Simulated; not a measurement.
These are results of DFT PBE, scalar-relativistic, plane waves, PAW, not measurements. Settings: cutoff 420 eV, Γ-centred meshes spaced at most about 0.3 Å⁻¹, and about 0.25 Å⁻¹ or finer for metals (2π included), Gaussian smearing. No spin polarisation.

Energies over the elements count from the elements' standard structures at the same level, with no fitted energy shifts.

These are static total energies at zero pressure. For metals, differences of a few meV/atom aren't resolved. These runs have no spin–orbit coupling, which can matter for W. The reference form of C is held partly by dispersion forces, which this level lacks.

The competitors are the elements and 8 reference phases of this chemical system (from databases or known types: Ti2C, Ti3C2, Ti8C5, TiC, TiW, TiWC2, W2C, WC), relaxed at the same level; other known phases may be missing.

Problem. Propose a crystal containing Ti, W and C that lies within 0.1 eV/atom of the hull of database phases or under it, and is metallic.

Solution. Ti5WC6, space group P4/mmm (No. 123), at -0.700 eV/atom against the elements, with no gap on its mesh. Ti on a site of symmetry 4mm is surrounded by 6 C at 2.12–2.20 Å, 8 Ti at 3.05–3.07 Å and 4 W at 3.09 Å; Ti on a second site of symmetry 4mm has 6 C at 2.15–2.19 Å; W has 6 C at 2.15–2.17 Å, 4 W at 3.07 Å and 8 Ti at 3.09 Å; around C on a site of symmetry 4mm lie 6 Ti at 2.12–2.17 Å; 4 more sites not described.

```
Ti W C
1.0
     3.06906    0.00000    0.00000
     0.00000    3.06906    0.00000
     0.00000    0.00000   12.98843
Ti W C
5 1 6
Direct
  0.00000 0.00000 0.83040
  0.50000 0.50000 0.66563
  0.00000 0.00000 0.50000
  0.50000 0.50000 0.33437
  0.00000 0.00000 0.16960
  0.50000 0.50000 0.00000
  0.00000 0.00000 0.66680
  0.50000 0.50000 0.50000
  0.00000 0.00000 0.33320
  0.50000 0.50000 0.16591
  0.00000 0.00000 0.00000
  0.50000 0.50000 0.83409
```

The lowest competing mixture:

```csv
phase,space group,source,share of atoms,ΔE_f (eV/atom)
TiC,Fm-3m (No. 225),textbook type,0.8333,-0.831
WC,P-6m2 (No. 187),Materials Project,0.1667,-0.145
```

The candidate lies 17 meV/atom above it. The candidate matches no cell in the subsets of the Crystallography Open Database and the Materials Project at hand. Such a margin is small enough for a metastable phase. Whether it is a true minimum wasn't tested by phonons. Other answers may fit too; this one was computed.
